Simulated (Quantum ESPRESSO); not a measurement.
# SiC (Moissanite 3C): modes at Γ and the response to a field, part 3 of 4

Aim: the zone-centre modes of SiC (Moissanite 3C).

Quantum ESPRESSO 7.5; DFT LDA, scalar-relativistic, plane waves, PseudoDojo norm-conserving pseudopotentials.

So far. Step 6 (Modes with the sum rule): The rule moves no optical mode by more than 0.1 cm⁻¹. Step 7 (Modes along a direction of q (1 0 0)): The field moves one mode, from 798 to 974 cm⁻¹; the others stay.

### 9. Zone-centre response, volume × 0.94

It starts from a fresh copy of the ground state of step 8.

Input file ph.in:

```
phonons
&inputph
   prefix = 'x'
   outdir = './tmp'
   fildyn = 's.dyn'
   tr2_ph = 1.0d-18
   epsil = .true.
/
0.000000000000 0.000000000000 0.000000000000
```

Started as:

```bash
> OMP_NUM_THREADS=1 mpirun -n 4 ph.x -nk 4 -in ph.in > ph.out
```

What it wrote:

```text
[banners, grids, parts of the stress and lines that vanish by symmetry left out]
[banner, memory and clock lines left out]
Program PHONON v.7.5

     ./tmp/x.save/

     IMPORTANT: XC functional enforced from input :
     Exchange-correlation= PW
                           (   1   4   0   0   0   0   0)
     Any further DFT definition will be discarded
     Please, verify this is what you really want

     G-vector sticks info

     Reading collected, re-writing distributed wavefunctions in ./tmp/

     Number and degeneracy of irreps per q-point
       N         xq(1)         xq(2)         xq(3)   N irreps
       1   0.000000000   0.000000000   0.000000000       2
        3   3

     Calculation of q =    0.0000000   0.0000000   0.0000000

     phonons

     bravais-lattice index     =            0
     lattice parameter (alat)  =       5.6620  a.u.
     unit-cell volume          =     128.3463 (a.u.)^3
     number of atoms/cell      =            2
     number of atomic types    =            2
     kinetic-energy cut-off    =      90.0000  Ry
     charge density cut-off    =     360.0000  Ry
     convergence threshold     =      1.0E-18
     beta                      =       0.7000
     number of iterations used =            4
     Exchange-correlation= PW
                           (   1   4   0   0   0   0   0)

     celldm(1)=    5.66195  celldm(2)=    0.00000  celldm(3)=    0.00000
     celldm(4)=    0.00000  celldm(5)=    0.00000  celldm(6)=    0.00000

     crystal axes: (cart. coord. in units of alat)
               a(1) = ( -0.7071  0.0000  0.7071 )
               a(2) = (  0.0000  0.7071  0.7071 )
               a(3) = ( -0.7071  0.7071  0.0000 )

     reciprocal axes: (cart. coord. in units 2 pi/alat)
               b(1) = ( -0.7071 -0.7071  0.7071 )
               b(2) = (  0.7071  0.7071  0.7071 )
               b(3) = ( -0.7071  0.7071 -0.7071 )

     Atoms inside the unit cell:

     Cartesian axes

     site n.  atom      mass           positions (alat units)
        1  Si     28.0850   tau(    1) = (    0.00000    0.00000    0.00000  )
        2  C      12.0110   tau(    2) = (   -0.35355    0.35355    0.35355  )

     Computing dynamical matrix for
                    q = (   0.0000000   0.0000000   0.0000000 )

     25 Sym.Ops. (with q -> -q+G )

     G cutoff =  292.3311  (  14841 G-vectors)     FFT grid: ( 36, 36, 36)
     number of k points=    72
                       cart. coord. in units 2pi/alat
        k(    1) = (   0.0000000   0.0000000   0.0000000), wk =   0.0011574
        k(    2) = (  -0.0589256   0.0589256  -0.0589256), wk =   0.0092593
        k(    3) = (  -0.1178511   0.1178511  -0.1178511), wk =   0.0092593
        [... further k-points left out ...]

     PseudoPot. # 1 for Si read from file:
     ./pseudo/Si.upf
     Pseudo is Norm-conserving + core correction, Zval =  4.0
     Using radial grid of 1510 points,  6 beta functions with:
                l(1) =   0
                l(2) =   0
                l(3) =   1
                l(4) =   1
                l(5) =   2
                l(6) =   2

     PseudoPot. # 2 for C  read from file:
     ./pseudo/C.upf
     Pseudo is Norm-conserving + core correction, Zval =  4.0
     Using radial grid of 1234 points,  4 beta functions with:
                l(1) =   0
                l(2) =   0
                l(3) =   1
                l(4) =   1

     Mode symmetry, T_d (-43m)  point group:

     Electric field:
     Dielectric constant
     Born effective charges as d Force / d E

     Atomic displacements:
     There are    2 irreducible representations

     Representation     1      3 modes -  To be done

     Representation     2      3 modes -  To be done

     Alpha used in Ewald sum =   2.8000

     Electric Fields Calculation

      iter #   1   av.it.:   6.7
      thresh= 1.000E-02 alpha_mix =  0.700 |ddv_scf|^2 =  7.632E-08

      iter #   2   av.it.:  11.4
      thresh= 2.763E-05 alpha_mix =  0.700 |ddv_scf|^2 =  7.125E-10

      iter #   3   av.it.:  11.6
      thresh= 2.669E-06 alpha_mix =  0.700 |ddv_scf|^2 =  3.598E-11

      iter #   4   av.it.:  11.8
      thresh= 5.999E-07 alpha_mix =  0.700 |ddv_scf|^2 =  2.424E-13

      iter #   5   av.it.:  11.2
      thresh= 4.923E-08 alpha_mix =  0.700 |ddv_scf|^2 =  3.453E-15

      iter #   6   av.it.:  10.9
      thresh= 5.876E-09 alpha_mix =  0.700 |ddv_scf|^2 =  5.581E-17

      iter #   7   av.it.:  11.6
      thresh= 7.470E-10 alpha_mix =  0.700 |ddv_scf|^2 =  2.174E-20

     End of electric fields calculation

          Dielectric constant in cartesian axis

          (       6.742722029       0.000000000       0.000000000 )
          (      -0.000000000       6.742722029      -0.000000000 )
          (      -0.000000000      -0.000000000       6.742722029 )

          Effective charges (d Force / dE) in cartesian axis without acoustic sum rule applied (asr)

           atom    1  Si    Mean Z*:        2.76332
      Ex  (        2.76332       -0.00000       -0.00000 )
      Ey  (        0.00000        2.76332       -0.00000 )
      Ez  (       -0.00000       -0.00000        2.76332 )
           atom    2  C     Mean Z*:       -2.76496
      Ex  (       -2.76496       -0.00000       -0.00000 )
      Ey  (        0.00000       -2.76496        0.00000 )
      Ez  (       -0.00000       -0.00000       -2.76496 )

          Effective charges Sum: Mean:       -0.00164
             -0.00164        0.00000       -0.00000
             -0.00000       -0.00164       -0.00000
             -0.00000        0.00000       -0.00164

          Effective charges (d Force / dE) in cartesian axis with asr applied:
           atom    1  Si    Mean Z*:        2.76414
      E*x (        2.76414        0.00000        0.00000 )
      E*y (       -0.00000        2.76414       -0.00000 )
      E*z (        0.00000        0.00000        2.76414 )
           atom    2  C     Mean Z*:       -2.76414
      E*x (       -2.76414       -0.00000       -0.00000 )
      E*y (        0.00000       -2.76414        0.00000 )
      E*z (       -0.00000       -0.00000       -2.76414 )

     Representation #   1 modes #   1   2   3

     Self-consistent Calculation

      iter #   1   av.it.:   7.3
      thresh= 1.000E-02 alpha_mix =  0.700 |ddv_scf|^2 =  2.235E-07

      iter #   2   av.it.:  11.8
      thresh= 4.728E-05 alpha_mix =  0.700 |ddv_scf|^2 =  2.137E-09

      iter #   3   av.it.:  11.8
      thresh= 4.623E-06 alpha_mix =  0.700 |ddv_scf|^2 =  4.882E-11

      iter #   4   av.it.:  11.9
      thresh= 6.987E-07 alpha_mix =  0.700 |ddv_scf|^2 =  2.168E-13

      iter #   5   av.it.:  11.4
      thresh= 4.656E-08 alpha_mix =  0.700 |ddv_scf|^2 =  4.096E-15

      iter #   6   av.it.:  11.6
      thresh= 6.400E-09 alpha_mix =  0.700 |ddv_scf|^2 =  2.493E-17

      iter #   7   av.it.:  11.6
      thresh= 4.993E-10 alpha_mix =  0.700 |ddv_scf|^2 =  1.413E-19

     End of self-consistent calculation

     Convergence has been achieved

     Representation #   2 modes #   4   5   6

     Self-consistent Calculation

      iter #   1   av.it.:   5.9
      thresh= 1.000E-02 alpha_mix =  0.700 |ddv_scf|^2 =  6.254E-09

      iter #   2   av.it.:  11.8
      thresh= 7.908E-06 alpha_mix =  0.700 |ddv_scf|^2 =  2.981E-10

      iter #   3   av.it.:  11.6
      thresh= 1.726E-06 alpha_mix =  0.700 |ddv_scf|^2 =  1.076E-11

      iter #   4   av.it.:  11.8
      thresh= 3.280E-07 alpha_mix =  0.700 |ddv_scf|^2 =  6.193E-14

      iter #   5   av.it.:  11.9
      thresh= 2.489E-08 alpha_mix =  0.700 |ddv_scf|^2 =  1.606E-15

      iter #   6   av.it.:  12.1
      thresh= 4.008E-09 alpha_mix =  0.700 |ddv_scf|^2 =  4.941E-18

      iter #   7   av.it.:  11.8
      thresh= 2.223E-10 alpha_mix =  0.700 |ddv_scf|^2 =  1.501E-19

     End of self-consistent calculation

     Convergence has been achieved

     Number of q in the star =    1
     List of q in the star:
          1   0.000000000   0.000000000   0.000000000

          Dielectric constant in cartesian axis

          (       6.742722029       0.000000000       0.000000000 )
          (      -0.000000000       6.742722029      -0.000000000 )
          (      -0.000000000      -0.000000000       6.742722029 )

          Effective charges (d Force / dE) in cartesian axis without acoustic sum rule applied (asr)

           atom    1  Si    Mean Z*:        2.76332
      Ex  (        2.76332       -0.00000       -0.00000 )
      Ey  (        0.00000        2.76332       -0.00000 )
      Ez  (       -0.00000       -0.00000        2.76332 )
           atom    2  C     Mean Z*:       -2.76496
      Ex  (       -2.76496       -0.00000       -0.00000 )
      Ey  (        0.00000       -2.76496        0.00000 )
      Ez  (       -0.00000       -0.00000       -2.76496 )

          Effective charges Sum: Mean:       -0.00164
             -0.00164        0.00000       -0.00000
             -0.00000       -0.00164       -0.00000
             -0.00000        0.00000       -0.00164

          Effective charges (d Force / dE) in cartesian axis with asr applied:
           atom    1  Si    Mean Z*:        2.76414
      E*x (        2.76414        0.00000        0.00000 )
      E*y (       -0.00000        2.76414       -0.00000 )
      E*z (        0.00000        0.00000        2.76414 )
           atom    2  C     Mean Z*:       -2.76414
      E*x (       -2.76414       -0.00000       -0.00000 )
      E*y (        0.00000       -2.76414        0.00000 )
      E*z (       -0.00000       -0.00000       -2.76414 )

     Diagonalizing the dynamical matrix

     q = (    0.000000000   0.000000000   0.000000000 )

 **************************************************************************
     freq (    1) =      -0.039840 [THz] =      -1.328913 [cm-1]
     freq (    2) =      -0.039840 [THz] =      -1.328913 [cm-1]
     freq (    3) =      -0.039840 [THz] =      -1.328913 [cm-1]
     freq (    4) =      25.647881 [THz] =     855.521216 [cm-1]
     freq (    5) =      25.647881 [THz] =     855.521216 [cm-1]
     freq (    6) =      25.647881 [THz] =     855.521216 [cm-1]
 **************************************************************************

     Mode symmetry, T_d (-43m)  point group:

     freq (   1-   3) =         -1.3  [cm-1]   --> T_2  G_15 P_4   I+R
     freq (   4-   6) =        855.5  [cm-1]   --> T_2  G_15 P_4   I+R
```

It took 61 s on 4 MPI ranks of Arm Neoverse V1, shared host; 4 min of CPU time.

Numbers from this step:

- miss of the charge sum rule: 0.001640 e
- largest acoustic frequency at the zone centre before the sum rule: -1.33 cm⁻¹
- highest optical zone-centre mode (no LO-TO term): 855.5 cm⁻¹
- lowest optical zone-centre mode: 855.5 cm⁻¹
- mean high-frequency dielectric constant: 6.743
- largest Born charge in size (third of the trace): 2.765 e

Born charge (rows field, columns displacement), before the sum rule (e), principal values of the symmetric part by kind of site:

| atom | atoms with these values | low | middle | high | mean |
| --- | --- | --- | --- | --- | --- |
| Si1 | 1 | 2.76 | 2.76 | 2.76 | 2.76 |
| C2 | 1 | -2.77 | -2.77 | -2.77 | -2.77 |

In full for C2:

```
-2.77  0.00  0.00
 0.00 -2.77  0.00
 0.00  0.00 -2.77
```

High-frequency dielectric tensor:

```
6.74 0.00 0.00
0.00 6.74 0.00
0.00 0.00 6.74
```

The highest optical mode without the LO-TO term lies at 855.5 cm⁻¹.

### 10. Self-consistent run for the response, volume × 0.97

Input file scf.in:

```
&control
   calculation = 'scf'
   prefix = 'x'
   outdir = './tmp'
   pseudo_dir = './pseudo'
   tprnfor = .true.
   tstress = .true.
/
&system
   ibrav = 0
   nat = 2
   ntyp = 2
   ecutwfc = 90.0
   occupations = 'fixed'
   nbnd = 6
/
&electrons
   conv_thr = 1.0d-12
   mixing_beta = 0.7
   electron_maxstep = 100
/
ATOMIC_SPECIES
 Si     28.0850  Si.upf
 C      12.0110  C.upf
CELL_PARAMETERS angstrom
    -2.140918895    0.000000000    2.140918895
     0.000000000    2.140918895    2.140918895
    -2.140918895    2.140918895    0.000000000
ATOMIC_POSITIONS crystal
 Si     0.000000000   0.000000000   0.000000000
 C      0.250000000   0.250000000   0.250000000
K_POINTS automatic
 12 12 12 0 0 0
```

Started as:

```bash
> OMP_NUM_THREADS=1 mpirun -n 4 pw.x -nk 4 -in scf.in > scf.out
```

What it wrote:

```text
[banners, grids, parts of the stress and lines that vanish by symmetry left out]
[banner, memory and clock lines left out]
Program PWSCF v.7.5

[...]
kinetic-energy cutoff     =      90.0000  Ry
     charge density cutoff     =     360.0000  Ry
     scf convergence threshold =      1.0E-12
[...]
Exchange-correlation= SLA  PW   NOGX NOGC
                           (   1   4   0   0   0   0   0)
[...]
24 Sym. Ops. (no inversion) found
[...]
number of k points=    72
[...]
c_bands:  1 eigenvalues not converged
[...]
End of self-consistent calculation
[...]
highest occupied, lowest unoccupied level (ev):     9.9263   11.2113
!    total energy              =     -20.63283116 Ry
[...]
convergence has been achieved in  13 iterations
[...]
atom    1 type  1   force =    -0.00000000   -0.00000000    0.00000000
     atom    2 type  2   force =     0.00000000    0.00000000   -0.00000000
     Total force =     0.000000     Total SCF correction =     0.000000
[...]
total   stress  (Ry/bohr**3)                   (kbar)     P=       73.78
[...]
XML data file, charge density, pseudopotentials, collected wavefunctions
```

Run time: 6.5 s. Hardware: 4 MPI ranks; 26 s of CPU time.

Numbers from this step:

- volume per atom: 9.813 Å³
- pressure: 7.378 GPa
- gap on the k-mesh: 1.285 eV

### 11. Linear response at Γ, volume × 0.97

It starts from a fresh copy of the ground state of step 10.

ph.in is that of step 9.

Started as:

```bash
> OMP_NUM_THREADS=1 mpirun -n 4 ph.x -nk 4 -in ph.in > ph.out
```

What it wrote:

```text
[banners, grids, parts of the stress and lines that vanish by symmetry left out]
[banner, memory and clock lines left out]
Program PHONON v.7.5

[...]
Exchange-correlation= PW
                           (   1   4   0   0   0   0   0)
[...]
kinetic-energy cut-off    =      90.0000  Ry
     charge density cut-off    =     360.0000  Ry
     convergence threshold     =      1.0E-18
[...]
Exchange-correlation= PW
                           (   1   4   0   0   0   0   0)
[...]
q = (   0.0000000   0.0000000   0.0000000 )
     25 Sym.Ops. (with q -> -q+G )
     G cutoff =  298.5183  (  15353 G-vectors)     FFT grid: ( 36, 36, 36)
     number of k points=    72
[...]
Mode symmetry, T_d (-43m)  point group:
[...]
Dielectric constant
[...]
End of electric fields calculation
          Dielectric constant in cartesian axis
          (       6.807824807       0.000000000       0.000000000 )
[...]
Ey  (       -0.00000        2.74265        0.00000 )
      Ez  (       -0.00000        0.00000        2.74265 )
           atom    2  C     Mean Z*:       -2.74422
      Ex  (       -2.74422        0.00000        0.00000 )
      Ey  (        0.00000       -2.74422        0.00000 )
      Ez  (        0.00000        0.00000       -2.74422 )
          Effective charges Sum: Mean:       -0.00156
[...]
Effective charges (d Force / dE) in cartesian axis with asr applied:
           atom    1  Si    Mean Z*:        2.74343
[...]
atom    2  C     Mean Z*:       -2.74343
[...]
q = (    0.000000000   0.000000000   0.000000000 )
[...]
freq (    1) =      -0.062672 [THz] =      -2.090506 [cm-1]
     freq (    2) =      -0.062672 [THz] =      -2.090506 [cm-1]
     freq (    3) =      -0.062672 [THz] =      -2.090506 [cm-1]
     freq (    4) =      24.760443 [THz] =     825.919482 [cm-1]
     freq (    5) =      24.760443 [THz] =     825.919482 [cm-1]
     freq (    6) =      24.760443 [THz] =     825.919482 [cm-1]
[...]
Mode symmetry, T_d (-43m)  point group:
     freq (   1-   3) =         -2.1  [cm-1]   --> T_2  G_15 P_4   I+R
     freq (   4-   6) =        825.9  [cm-1]   --> T_2  G_15 P_4   I+R
```

Run time: 61 s. Hardware: 4 MPI ranks.

This step gave:

* miss of the charge sum rule: 0.001570 e
* largest acoustic frequency at the zone centre before the sum rule: -2.09 cm⁻¹
* highest optical zone-centre mode (no LO-TO term): 825.9 cm⁻¹
* lowest optical zone-centre mode: 825.9 cm⁻¹
* mean high-frequency dielectric constant: 6.808
* largest Born charge in size (third of the trace): 2.744 e

Born charge (rows field, columns displacement), before the sum rule (e), principal values of the symmetric part by kind of site:

| atom | atoms with these values | low | middle | high | mean |
| --- | --- | --- | --- | --- | --- |
| Si1 | 1 | 2.74 | 2.74 | 2.74 | 2.74 |
| C2 | 1 | -2.74 | -2.74 | -2.74 | -2.74 |

In full for C2:

```
-2.74  0.00  0.00
 0.00 -2.74  0.00
 0.00  0.00 -2.74
```

The highest optical mode without the LO-TO term lies at 825.9 cm⁻¹, -29.6 from the run before.

### 12. Ground state, volume × 1.03

scf.in: that of step 10 with these lines changed.

```diff
@@ -25,5 +25,5 @@
 CELL_PARAMETERS angstrom
-    -2.140918895    0.000000000    2.140918895
-     0.000000000    2.140918895    2.140918895
-    -2.140918895    2.140918895    0.000000000
+    -2.184181438    0.000000000    2.184181438
+     0.000000000    2.184181438    2.184181438
+    -2.184181438    2.184181438    0.000000000
 ATOMIC_POSITIONS crystal
```

Started as:

```bash
> OMP_NUM_THREADS=1 mpirun -n 4 pw.x -nk 4 -in scf.in > scf.out
```

What it wrote:

```text
[banners, grids, parts of the stress and lines that vanish by symmetry left out]
[banner, memory and clock lines left out]
Program PWSCF v.7.5

[...]
kinetic-energy cutoff     =      90.0000  Ry
     charge density cutoff     =     360.0000  Ry
     scf convergence threshold =      1.0E-12
[...]
Exchange-correlation= SLA  PW   NOGX NOGC
                           (   1   4   0   0   0   0   0)
[...]
24 Sym. Ops. (no inversion) found
[...]
number of k points=    72
[...]
c_bands:  1 eigenvalues not converged
[...]
End of self-consistent calculation
[...]
highest occupied, lowest unoccupied level (ev):     9.1633   10.4979
!    total energy              =     -20.63293081 Ry
[...]
convergence has been achieved in  18 iterations
[...]
atom    1 type  1   force =    -0.00000000   -0.00000000    0.00000000
     atom    2 type  2   force =     0.00000000    0.00000000    0.00000000
     Total force =     0.000000     Total SCF correction =     0.000000
[...]
total   stress  (Ry/bohr**3)                   (kbar)     P=      -63.69
[...]
XML data file, charge density, pseudopotentials, collected wavefunctions
```

It took 8.3 s on 4 MPI ranks.

Numbers from this step:

```
volume per atom   : 10.42 Å³
pressure          : -6.369 GPa
gap on the k-mesh : 1.335 eV
```

### 13. Zone-centre response, volume × 1.03

It starts from a fresh copy of the ground state of step 12.

ph.in is that of step 11.

Started as:

```bash
> OMP_NUM_THREADS=1 mpirun -n 4 ph.x -nk 4 -in ph.in > ph.out
```

What it wrote:

```text
[banners, grids, parts of the stress and lines that vanish by symmetry left out]
[banner, memory and clock lines left out]
Program PHONON v.7.5

[...]
Exchange-correlation= PW
                           (   1   4   0   0   0   0   0)
[...]
kinetic-energy cut-off    =      90.0000  Ry
     charge density cut-off    =     360.0000  Ry
     convergence threshold     =      1.0E-18
[...]
Exchange-correlation= PW
                           (   1   4   0   0   0   0   0)
[...]
q = (   0.0000000   0.0000000   0.0000000 )
     25 Sym.Ops. (with q -> -q+G )
     G cutoff =  310.7048  (  16361 G-vectors)     FFT grid: ( 36, 36, 36)
     number of k points=    72
[...]
Mode symmetry, T_d (-43m)  point group:
[...]
Dielectric constant
[...]
End of electric fields calculation
          Dielectric constant in cartesian axis
          (       6.955996592      -0.000000000      -0.000000000 )
[...]
Ey  (        0.00000        2.70123       -0.00000 )
      Ez  (        0.00000       -0.00000        2.70123 )
           atom    2  C     Mean Z*:       -2.70270
      Ex  (       -2.70270       -0.00000        0.00000 )
      Ey  (       -0.00000       -2.70270        0.00000 )
      Ez  (        0.00000        0.00000       -2.70270 )
          Effective charges Sum: Mean:       -0.00147
[...]
Effective charges (d Force / dE) in cartesian axis with asr applied:
           atom    1  Si    Mean Z*:        2.70196
[...]
atom    2  C     Mean Z*:       -2.70196
[...]
q = (    0.000000000   0.000000000   0.000000000 )
[...]
freq (    1) =      -0.041633 [THz] =      -1.388734 [cm-1]
     freq (    2) =      -0.041633 [THz] =      -1.388734 [cm-1]
     freq (    3) =      -0.041633 [THz] =      -1.388734 [cm-1]
     freq (    4) =      23.141325 [THz] =     771.911506 [cm-1]
     freq (    5) =      23.141325 [THz] =     771.911506 [cm-1]
     freq (    6) =      23.141325 [THz] =     771.911506 [cm-1]
[...]
Mode symmetry, T_d (-43m)  point group:
     freq (   1-   3) =         -1.4  [cm-1]   --> T_2  G_15 P_4   I+R
     freq (   4-   6) =        771.9  [cm-1]   --> T_2  G_15 P_4   I+R
```

Run time: 62 s. Hardware: 4 MPI ranks.

This step gave:

```yaml
miss_of_the_charge_sum_rule: 0.001470 e
largest_acoustic_frequency_at_the_zone_centre_before_the_sum_rule: -1.39 cm⁻¹
highest_optical_zone_centre_mode_no_lo_to_term: 771.9 cm⁻¹
lowest_optical_zone_centre_mode: 771.9 cm⁻¹
mean_high_frequency_dielectric_constant: 6.956
largest_born_charge_in_size_third_of_the_trace: 2.703 e
```

Born charge (rows field, columns displacement), before the sum rule (e), principal values of the symmetric part by kind of site:

| atom | atoms with these values | low | middle | high | mean |
| --- | --- | --- | --- | --- | --- |
| Si1 | 1 | 2.70 | 2.70 | 2.70 | 2.70 |
| C2 | 1 | -2.70 | -2.70 | -2.70 | -2.70 |

In full for Si1:

```
2.70 0.00 0.00
0.00 2.70 0.00
0.00 0.00 2.70
```

The highest optical mode without the LO-TO term lies at 771.9 cm⁻¹, -54.0 from the run before.

(Continued in part 4 of 4.)

[Host names and launcher messages were left out of these logs when they were recorded.]

[Logs are printed without paths, hosts, clocks, repeated set-up lines and the standing remarks that a program may print on its own settings, such as how far it seeks lower states.]

[Hosts, paths, dates, database ids (printed as entryN), source tags and the programs' standing remarks are cut or masked in the printed files.]
